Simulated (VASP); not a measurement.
RbCl:

```xyz
2
Lattice="3.9325 0.0000 0.0000 0.0000 3.9325 0.0000 0.0000 0.0000 3.9325" Properties=species:S:1:pos:R:3 pbc="T T T"
Rb    0.0000    0.0000    0.0000
Cl    1.9662    1.9662    1.9662
```

The cell was built by a generator and needn't be a form met in nature.

Base run:

* Program: VASP 6.6.1
* Functional: PBE
* Potentials or basis: VASP PAW PBE potentials, release 64 (Rb_sv, Cl)
* Cutoff: 520 eV
* k mesh: 6 × 6 × 6
* Occupations: fermi-dirac, width 0.02 eV
* Spin: no spin polarisation

Its results: band gap on the k mesh 4.98 eV, indirect (least direct gap 5.07 eV); pressure 1.0 GPa.

Q: The run is repeated on the same cell with these changes: functional from PBE to r2SCAN; occupations from fermi-dirac, width 0.02 eV to gaussian, width 0.01 eV. What comes out?

A: Band gap on the k mesh 5.76 eV, indirect (least direct gap 5.86 eV); pressure 0.0 GPa.

Caveats: the PAW data sets were made with another functional, which shifts forces and pressure a little (some runs).

A k mesh can miss the band edges.

Wall time of the runs with 2 atoms in the input: PBE single point, 11 s; r2SCAN single point, 83 s. They ran on one MPI rank of Intel Xeon Platinum 8488C (Sapphire Rapids). Launch command: `mpirun -np 1 vasp_std > vasp.out`. Each time covers all that its run computed. The hosts were shared, so the times are rough.
